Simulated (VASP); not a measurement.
# CoSi2 in VASP: a series of runs

The runs below take CoSi2 through relaxation of the atoms, with LDA, PBE.

Everything below comes from runs of VASP 6.6.1. Logs are shortened: lines on timing, memory, paths and dates and some standing lists are left out, and cuts for length are marked.

## 1. Starting point

The cell holds a slab with vacuum, 3 atoms: a = 3.840 Å, b = 3.840 Å, c = 14.544 Å, α = 90.00°, β = 90.00°, γ = 120.00°.

The cell was built by a generator and needn't be a form met in nature.

## 2. Relaxation of the atoms, LDA

File INCAR:

```
SYSTEM = CoSi2
PREC = Accurate
ENCUT = 520
EDIFF = 1E-6
ISMEAR = 1
SIGMA = 0.1
LREAL = .False.
LASPH = .True.
NELM = 100
ALGO = Fast
ISIF = 2
LWAVE = .False.
LCHARG = .False.
GGA = CA
IBRION = 2
NSW = 40
EDIFFG = -0.005
```

File KPOINTS:

```
Automatic mesh
0
Gamma
  13 13 1
  0 0 0
```

File POSCAR:

```
CoSi2
1.0
    3.8402969286      0.0000000000      0.0000000000
   -1.9201484643      3.3257946983      0.0000000000
    0.0000000000      0.0000000000     14.5440000000
Si Co
2 1
Direct
    0.6666666667      0.3333333333      0.4469196920
    0.3333333333      0.6666666667      0.5530803080
    0.0000000000      0.0000000000      0.5000000000
```

Potentials or basis: VASP PAW LDA potentials, release 64 (Si, Co).

Run with:

```
cat potpaw_LDA.64/Si/POTCAR potpaw_LDA.64/Co/POTCAR > POTCAR
mpirun -np 1 vasp_std > vasp.out
```

OUTCAR:

```text
SYSTEM = CoSi2
   PREC = Accurate
   ENCUT = 520
   EDIFF = 1E-6
   ISMEAR = 1
   LREAL = .False.
   LASPH = .True.
   NELM = 100
   ISIF = 2
   GGA = CA
   IBRION = 2
   NSW = 40
   EDIFFG = -0.005

 ion  position               nearest neighbor table
   1  0.667  0.333  0.447-   3 2.35   3 2.35   3 2.35   2 2.70   2 2.70   2 2.70
   2  0.333  0.667  0.553-   3 2.35   3 2.35   3 2.35   1 2.70   1 2.70   1 2.70
   3  0.000  0.000  0.500-   1 2.35   2 2.35   1 2.35   2 2.35   1 2.35   2 2.35

  LATTYP: Found a hexagonal cell.
 ALAT       =     3.8402969286
 C/A-ratio  =     3.7872071536

  Lattice vectors:

 A1 = (   3.8402969286,   0.0000000000,   0.0000000000)
 A2 = (  -1.9201484643,   3.3257946983,   0.0000000000)
 A3 = (   0.0000000000,   0.0000000000,  14.5440000000)

Analysis of symmetry for initial positions (statically):
=====================================================================
 Subroutine PRICEL returns:
 Original cell was already a primitive cell.

 Routine SETGRP: Setting up the symmetry group for a
 hexagonal supercell.

 Subroutine GETGRP returns: Found 12 space group operations
 (whereof 12 operations were pure point group operations)
 out of a pool of 24 trial point group operations.

The static configuration has the point symmetry D_3d.

Analysis of symmetry for dynamics (positions and initial velocities):
=====================================================================
 Subroutine PRICEL returns:
 Original cell was already a primitive cell.

 Routine SETGRP: Setting up the symmetry group for a
 hexagonal supercell.

 Subroutine GETGRP returns: Found 12 space group operations
 (whereof 12 operations were pure point group operations)
 out of a pool of 24 trial point group operations.

The dynamic configuration has the point symmetry D_3d.

 Subroutine INISYM returns: Found 12 space group operations
 (whereof 12 operations are pure point group operations),
 and found     1 'primitive' translations

----------------------------------------------------------------------------------------

                                     Primitive cell

  volume of cell :     185.7565

  direct lattice vectors                    reciprocal lattice vectors
     3.840296929  0.000000000  0.000000000     0.260396531  0.150340008  0.000000000
    -1.920148464  3.325794698  0.000000000     0.000000000  0.300680015  0.000000000
     0.000000000  0.000000000 14.544000000     0.000000000  0.000000000  0.068756876

  length of vectors
     3.840296929  3.840296929 14.544000000     0.300680015  0.300680015  0.068756876

  position of ions in fractional coordinates (direct lattice)
     0.666666667  0.333333333  0.446919692
     0.333333333  0.666666667  0.553080308
     0.000000000  0.000000000  0.500000000

  ion indices of the primitive-cell ions
   primitive index   ion index
                 1           1
                 2           2
                 3           3

----------------------------------------------------------------------------------------

 KPOINTS: Automatic mesh

Automatic generation of k-mesh.
 Grid dimensions read from file:
 generate k-points for:   13   13    1

 Generating k-lattice:

  Cartesian coordinates                     Fractional coordinates (reciprocal lattice)
     0.020030502  0.011564616  0.000000000     0.076923077  0.000000000  0.000000000
     0.000000000  0.023129232  0.000000000     0.000000000  0.076923077  0.000000000
     0.000000000  0.000000000  0.068756876     0.000000000  0.000000000  1.000000000

  Length of vectors
     0.023129232  0.023129232  0.068756876

  Shift w.r.t. Gamma in fractional coordinates (k-lattice)
     0.000000000  0.000000000  0.000000000

 Subroutine IBZKPT returns following result:
 ===========================================

 Found     21 irreducible k-points:

 Following reciprocal coordinates:
            Coordinates               Weight
  0.000000  0.000000  0.000000      1.000000
  0.076923  0.000000  0.000000      6.000000
  0.153846  0.000000  0.000000      6.000000
  0.230769  0.000000  0.000000      6.000000
  0.307692  0.000000  0.000000      6.000000
  0.384615  0.000000  0.000000      6.000000
[... 13 lines left out ...]
  0.384615  0.230769  0.000000      6.000000
  0.307692  0.307692  0.000000      6.000000
   k-points           NKPTS =     21   k-points in BZ     NKDIM =     21   number of bands    NBANDS=     12
   number of dos      NEDOS =    301   number of ions     NIONS =      3
   total plane-waves  NPLWV =  97200
   dimension x,y,z NGX =    30 NGY =   30 NGZ =  108
   dimension x,y,z NGXF=    60 NGYF=   60 NGZF=  216
   ions per type =               2   1
   NGX,Y,Z   is equivalent  to a cutoff of  12.99, 12.99, 12.34 a.u.
   NGXF,Y,Z  is equivalent  to a cutoff of  25.97, 25.97, 24.69 a.u.
 SYSTEM =  CoSi2
   PREC   = accura    normal or accurate (medium, high low for compatibility)
   ISTART =      0    job   : 0-new  1-cont  2-samecut
   ICHARG =      2    charge: 1-file 2-atom 10-const
   ISPIN  =      1    spin polarized calculation?
   LNONCOLLINEAR =      F non collinear calculations
   LSORBIT =      F    spin-orbit coupling
   LASPH  =      T    aspherical Exc in radial PAW
   ENCUT  =  520.0 eV  38.22 Ry    6.18 a.u.   7.14  7.14 27.04*2*pi/ulx,y,z
   NELM   =    100;   NELMIN=  2; NELMDL= -5     # of ELM steps
   EDIFF  = 0.1E-05   stopping-criterion for ELM
   LREAL  =      F    real-space projection
   EDIFFG = -.5E-02   stopping-criterion for IOM
   NSW    =     40    number of steps for IOM
   IBRION =      2    ionic relax: 0-MD 1-quasi-New 2-CG
   NFREE  =      1    steps in history (QN), initial steepest desc. (CG)
   ISIF   =      2    stress and relaxation
   ISYM   =      2    0-nonsym 1-usesym 2-fastsym
[... 5 lines left out ...]
   EMIN   =  10.00;   EMAX   =-10.00  energy-range for DOS
   EFERMI =   0.00;   METHOD = LEGACY
   ISMEAR =     1;   SIGMA  =   0.10  broadening in eV -4-tet -1-fermi 0-gaus
   EFERMI_NEDOS =   21; number of points for ismear=-14 and -15
   IALGO  =     68    algorithm
   IMIX   =      4    mixing-type and parameters
     AMIX     =   0.40;   BMIX     =  1.00
     AMIX_MAG =   1.60;   BMIX_MAG =  1.00
  volume/ion in A,a.u.               =      61.92       417.85
  Fermi-wavevector in a.u.,A,eV,Ry     =   0.737751  1.394147  7.405331  0.544276
  Thomas-Fermi vector in A             =   1.831508
   LORBIT       =      0    0 simple, 1 ext, 2 COOP (PROOUT), +10 PAW based schemes
   GGA     = CA    functional components
   LHFCALC =     F    Hartree Fock is set to
   AEXX    =    0.0000 exact exchange contribution
   IVDW    =     0    specifies the selected vdW correction
   LEPSILON=     F    determine dielectric tensor
   LRPA    =     F    only Hartree local field effects (RPA)
 conjugate gradient relaxation of ions
 non-spin polarized calculation
 RMM-DIIS sequential band-by-band and
 Methfessel and Paxton  Order N= 1 SIGMA  =   0.10
  energy-cutoff  :      520.00
  volume of cell :      185.76
 maximum number of plane-waves:      5043
 NGX is ok and might be reduce to    30
   NGX = 15   NGY = 15   NGZ = 55

--------------------------------------- Ionic step        1  -------------------------------------------

 number of electron      16.9999997 magnetization

 Free energy of the ion-electron system (eV)
  ---------------------------------------------------
  ext. energy  EPLUGINS =         0.00000000
  ---------------------------------------------------
  free energy    TOTEN  =       -18.83792315 eV

  energy without entropy =      -18.83948717  energy(sigma->0) =      -18.83844449

------------------------ aborting loop because EDIFF is reached ----------------------------------------

  FORCE on cell =-STRESS in cart. coord.  units (eV):
  Direction    XX          YY          ZZ          XY          YZ          ZX
  --------------------------------------------------------------------------------------
  -------------------------------------------------------------------------------------
  Total       -6.0728056     -6.0728056     -2.5785532      0.0000000      0.0000000      0.0000000
  in kB      -52.3788375    -52.3788375    -22.2403985      0.0000000      0.0000000      0.0000000
  external PRESSURE =     -42.3326911 kB  Pullay stress =       0.0000000 kB

 VOLUME and BASIS-vectors are now :
 -----------------------------------------------------------------------------
  energy-cutoff  :      520.00
  volume of cell :      185.76
      direct lattice vectors                 reciprocal lattice vectors
     3.840296929  0.000000000  0.000000000     0.260396531  0.150340008  0.000000000
    -1.920148464  3.325794698  0.000000000     0.000000000  0.300680015  0.000000000
     0.000000000  0.000000000 14.544000000     0.000000000  0.000000000  0.068756876

 POSITION                                       TOTAL-FORCE (eV/Angst)
 -----------------------------------------------------------------------------------
      1.92015      1.10860      6.50000         0.000000      0.000000      1.702092
     -0.00000      2.21720      8.04400        -0.000000     -0.000000     -1.702092
      0.00000      0.00000      7.27200         0.000000      0.000000      0.000000
 -----------------------------------------------------------------------------------
    total drift:                                0.000000      0.000000      0.000000

  FREE ENERGIE OF THE ION-ELECTRON SYSTEM (eV)
  ---------------------------------------------------
  free  energy   TOTEN  =       -18.8379231487 eV
[... 91 lines left out ...]
 VOLUME and BASIS-vectors are now :
 -----------------------------------------------------------------------------
  energy-cutoff  :      520.00
  volume of cell :      185.76
      direct lattice vectors                 reciprocal lattice vectors
     3.840296929  0.000000000  0.000000000     0.260396531  0.150340008  0.000000000
    -1.920148464  3.325794698  0.000000000     0.000000000  0.300680015  0.000000000
     0.000000000  0.000000000 14.544000000     0.000000000  0.000000000  0.068756876

 POSITION                                       TOTAL-FORCE (eV/Angst)
 -----------------------------------------------------------------------------------
      1.92015      1.10860      6.75336         0.000000      0.000000     -0.023251
     -0.00000      2.21720      7.79064        -0.000000     -0.000000      0.023251
      0.00000      0.00000      7.27200         0.000000      0.000000      0.000000
 -----------------------------------------------------------------------------------
    total drift:                                0.000000     -0.000000      0.000000

  FREE ENERGIE OF THE ION-ELECTRON SYSTEM (eV)
  ---------------------------------------------------
  free  energy   TOTEN  =       -19.2651956087 eV

  energy  without entropy=      -19.2661838456  energy(sigma->0) =      -19.26552502

--------------------------------------- Ionic step        5  -------------------------------------------

 number of electron      16.9999997 magnetization

 Free energy of the ion-electron system (eV)
  ---------------------------------------------------
  ext. energy  EPLUGINS =         0.00000000
  ---------------------------------------------------
  free energy    TOTEN  =       -19.26529221 eV

  energy without entropy =      -19.26589586  energy(sigma->0) =      -19.26549343

 E-fermi :  -2.0084     XC(G=0):  -3.7121

 val. band max:       -2.0744879679   @ k =   0.2308   0.0000   0.0000
 cond. band min:      -1.9606050270   @ k =   0.3846   0.1538   0.0000
 fundamental gap:      0.1138829409
 Fermi energy:        -2.0083935860

 k-point     1 :       0.0000    0.0000    0.0000
  band No.  band energies     occupation
      1     -13.5322      2.00000
      2      -6.3214      2.00000
      3      -6.0343      2.00000
      4      -6.0343      2.00000
      5      -3.4056      2.00000
      6      -3.1480      2.00000
      7      -3.1480      2.00000
      8      -0.1256     -0.00000
      9      -0.1256     -0.00000
     10       0.0825      0.00000
     11       0.1277      0.00000
     12       1.1529      0.00000

 k-point     2 :       0.0769    0.0000    0.0000
  band No.  band energies     occupation
      1     -13.4548      2.00000
      2      -6.5066      2.00000
      3      -5.9941      2.00000
      4      -5.9436      2.00000
      5      -3.3814      2.00000
      6      -3.1625      2.00000
      7      -3.1436      2.00000
      8      -0.8559     -0.00000
      9      -0.5935     -0.00000
     10       0.0710      0.00000
     11       0.1583      0.00000
     12       1.6766      0.00000
[... 296 lines left out ...]
 VOLUME and BASIS-vectors are now :
 -----------------------------------------------------------------------------
  energy-cutoff  :      520.00
  volume of cell :      185.76
      direct lattice vectors                 reciprocal lattice vectors
     3.840296929  0.000000000  0.000000000     0.260396531  0.150340008  0.000000000
    -1.920148464  3.325794698  0.000000000     0.000000000  0.300680015  0.000000000
     0.000000000  0.000000000 14.544000000     0.000000000  0.000000000  0.068756876

 POSITION                                       TOTAL-FORCE (eV/Angst)
 -----------------------------------------------------------------------------------
      1.92015      1.10860      6.74829        -0.000000     -0.000000      0.004711
     -0.00000      2.21720      7.79571         0.000000      0.000000     -0.004711
      0.00000      0.00000      7.27200        -0.000000      0.000000     -0.000000
 -----------------------------------------------------------------------------------
    total drift:                                0.000000     -0.000000      0.000000

  FREE ENERGIE OF THE ION-ELECTRON SYSTEM (eV)
  ---------------------------------------------------
  free  energy   TOTEN  =       -19.2652922080 eV

  energy  without entropy=      -19.2658958632  energy(sigma->0) =      -19.26549343

 reached required accuracy - stopping structural energy minimisation
```

It took 3.1 min on 1 thread of Intel Xeon Platinum 8259CL at 2.50GHz (Skylake/Cascade Lake), shared host; peak memory 0.27 GiB.

What came out:

* Free energy: -19.2653 eV
* Energy gained by relaxing: 142.5 meV/atom
* Ionic steps: 5
* Largest force after relaxing: 0.005 eV/Å
* Band gap on the k mesh: none (metal or under the smearing width)

Forces in eV/Å, atoms in the order of the input:
```
Si   0.000  0.000  0.005
Si   0.000  0.000 -0.005
Co   0.000  0.000  0.000
```

Step by step:
| step | energy change (eV) | largest force (eV/Å) | pressure (GPa) |
| --- | --- | --- | --- |
| 1 | 0.0000 | 1.7021 | -4.23 |
| 2 | -0.2354 | 1.2020 | -3.48 |
| 3 | -0.4221 | 0.1834 | -1.43 |
| 4 | -0.4273 | 0.0233 | -1.71 |
| 5 | -0.4274 | 0.0047 | -1.77 |

Final structure:
```xyz
3
Lattice="3.8403 0.0000 0.0000 -1.9201 3.3258 0.0000 0.0000 0.0000 14.5440" Properties=species:S:1:pos:R:3 pbc="T T T"
Si    1.9201    1.1086    6.7483
Si    0.0000    2.2172    7.7957
Co    0.0000    0.0000    7.2720
```

Spin polarisation is off, so any magnetic state and its effect on volume and gap are missing.

## 3. Relaxation of the atoms, PBE

File INCAR:

```
PREC = Accurate
ENCUT = 520
EDIFF = 1E-6
ISMEAR = 1
SIGMA = 0.1
LREAL = False
LASPH = True
NELM = 150
ALGO = Normal
ISIF = 2
LWAVE = False
LCHARG = False
GGA = PE
IBRION = 2
NSW = 40
EDIFFG = -0.005
```

File KPOINTS:

```
Automatic mesh
0
Gamma
  13 13 1
```

POSCAR is that of step 2.

Potentials or basis: VASP PAW PBE potentials, release 64 (Si, Co).

Run with:

```
cat potpaw_PBE.64/Si/POTCAR potpaw_PBE.64/Co/POTCAR > POTCAR
mpirun -np 1 vasp_std > vasp.out
```

Wall time 4.9 min (1 thread of AMD EPYC 7R43 (Zen 3), shared host); peak memory 0.29 GiB.

Results (log left out):

```
Free energy               : -17.1583 eV
Energy gained by relaxing : 95.8 meV/atom
Ionic steps               : 20
Band gap on the k mesh    : none (metal or under the smearing width)
```

Step by step:
```csv
step,energy change (eV),largest force (eV/Å),pressure (GPa)
1,0.0000,1.3646,-2.84
2,-0.1516,0.9584,-2.18
3,-0.2834,0.1524,-0.56
4,-0.2874,0.0257,-0.78
5,-0.2875,0.0111,-0.83
6,-0.2875,0.0111,-0.83
7,-0.2875,0.0107,-0.83
8,-0.2875,0.0108,-0.83
9,-0.2875,0.0108,-0.83
10,-0.2875,0.0109,-0.83
11,-0.2875,0.0108,-0.83
12,-0.2875,0.0109,-0.83
13,-0.2875,0.0108,-0.84
14,-0.2875,0.0106,-0.84
15,-0.2875,0.0104,-0.84
16,-0.2875,0.0100,-0.84
17,-0.2875,0.0094,-0.84
18,-0.2875,0.0081,-0.85
19,-0.2875,0.0054,-0.87
20,-0.2875,0.0005,-0.82
```

Final structure:
```yaml
crystal:
  lattice:
    - [3.84030, 0.00000, 0.00000]
    - [-1.92015, 3.32579, 0.00000]
    - [0.00000, 0.00000, 14.54400]
  atoms:
    - { symbol: Si, position: [0.66667, 0.33333, 0.46045] }
    - { symbol: Si, position: [0.33333, 0.66667, 0.53955] }
    - { symbol: Co, position: [0.00000, 0.00000, 0.50000] }
```

Levels at points of the mesh, in eV from the Fermi level:
| k point | band 5 | band 6 | band 7 | band 8 | band 9 | band 10 | band 11 | band 12 |
| --- | --- | --- | --- | --- | --- | --- | --- | --- |
| (0.00, 0.00, 0.00) | -1.44 | -1.08 | -1.08 | 1.93 | 2.04 | 2.04 | 2.43 | 3.32 |
